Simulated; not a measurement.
Method: DFT PBE, scalar-relativistic, plane waves, PAW. All cells share a 420 eV cutoff and Γ-centred k meshes spaced at most about 0.3 Å⁻¹ (about 0.25 or finer for metals, 2π included). No spin polarisation in the final relaxations.

All energies are static (0 K, no zero-point motion).

Compare these two cells of TiW₂N₃, each relaxed at this level.

A.

```
Ti W N
1.0
     4.97442    0.00000    0.00000
    -2.48721    4.30797    0.00000
     0.00000    0.00000    2.81437
Ti W N
1 2 3
Direct
  0.00000 0.00000 0.50000
  0.66667 0.33333 0.50000
  0.33333 0.66667 0.50000
  0.66758 0.00000 0.00000
  0.33242 0.33242 0.00000
  0.00000 0.66758 0.00000
```

B.

```
Ti W N
1.0
     2.96087    0.00000    0.00000
    -1.48043    2.56419    0.00000
     0.00000    0.00000    7.91465
Ti W N
1 2 3
Direct
  0.00000 0.00000 0.00000
  0.33333 0.66667 0.68353
  0.66667 0.33333 0.31647
  0.66667 0.33333 0.84747
  0.00000 0.00000 0.50000
  0.33333 0.66667 0.15253
```

Question: Which is lower in energy, and by how much?

Answer: A is lower, by 270 meV/atom. A has Ti and W ordered on tungsten carbide sites, space group P-62m (No. 189), 10.1 Å³/atom and no gap on its mesh; B has Ti and W ordered on rock salt sites, space group P-3m1 (No. 164), 10.0 Å³/atom and no gap. Counting N atoms around Ti and W (those within 1.25 times the shortest such distance or 1.15 times the sum of covalent radii), A and B both have Ti 6, W 6. Both come from invented guesses.

Spin–orbit coupling, which can matter for W, is left out. Cells relaxed within their symmetry can be saddle points.

Cost: of two of the runs behind this (PBE cell relaxation; inputs of 6 atoms), the shorter took 55 s of wall time and the longer 3.2 min, on one thread of Arm Neoverse V2. Launch command: `dft run input.yaml --threads 1 --pin off --max-ram 2560MiB --backend cpu --events-out ev --progress --plain --runs-dir out`. The hosts were shared, and the program was a development build.
